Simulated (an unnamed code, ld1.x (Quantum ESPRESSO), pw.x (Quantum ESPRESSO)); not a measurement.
# tungsten (W): does the TM potential hold in the solid?

```
Element                 : tungsten
Generator               : ld1.x (Quantum ESPRESSO) 7.5
Type                    : norm-conserving Troullier–Martins (Kleinman–Bylander form)
Functional              : PBE
Relativity              : scalar-relativistic
Frozen core             : [Xe] 4f14
Valence charge          : 6
Reference configuration : 5d4 6s2 6p0
Partial waves           : 6p (bound, empty): rc 2.85 bohr; 5d (bound): rc 2.05 bohr; 6s (bound): rc 2.10 bohr
Local potential         : the s channel
Core correction         : a·sin(br)/r model core, default radius (core density twice the valence density)
```

Crystal test: sc W in pw.x 7.5, no spin, 12³ k-points, Fermi–Dirac smearing 0.01 Ry, cutoffs 50/200 Ry. The reference is all-electron LAPW (unnamed code) with the same functional, mesh and smearing; V0 and B0 come from Birch–Murnaghan fits to the pressures at five volumes. Errors are pseudo minus all-electron; Δ is the rms difference of the E(V) curves that follow from these fits, minima aligned, over ±6 % about the mean V0. Mesh and smearing are coarse, so the numbers serve the comparison and aren't converged zero-temperature values; the lattice is a test structure that the element need not adopt.

```json
{"V (Å³/atom)": "17.612", "P all-electron (GPa)": "9.79", "P pseudo (GPa)": "14.00"}
{"V (Å³/atom)": "18.076", "P all-electron (GPa)": "3.46", "P pseudo (GPa)": "7.29"}
{"V (Å³/atom)": "18.539", "P all-electron (GPa)": "-2.09", "P pseudo (GPa)": "1.43"}
{"V (Å³/atom)": "19.002", "P all-electron (GPa)": "-6.95", "P pseudo (GPa)": "-3.75"}
{"V (Å³/atom)": "19.466", "P all-electron (GPa)": "-11.21", "P pseudo (GPa)": "-8.28"}
```

All-electron: a0 = 2.638 Å (V0 = 18.36 Å³/atom), B0 = 216.4 GPa.

Pseudopotential: mean pressure error (GPa): +3.53; a0 (Å): 2.652; a0 error (%): +0.55; B0 error (%): -1.0; Δ (meV/atom): 14.3. The largest radius (2.85 bohr) exceeds half the bond length (2.50 bohr), so the spheres overlap, which is one possible source of error among others. This is a poor potential for the solid.

Q: At the middle volume, how do free energy and pressure move when the wave cutoff is lowered (ecutrho kept at four times it)?

A:

| cutoff (Ry) | shift of F (meV/atom) | shift of P (GPa) |
| --- | --- | --- |
| 22 | +1002.9 | -35.98 |
| 30 | +76.2 | -4.35 |
| 40 | +6.2 | +0.26 |

The run at the middle volume (84 k-points, 8 iterations) took about 6.6 s on one core of a shared host (Neoverse-V1, 32 threads, 247 GiB, load 13).
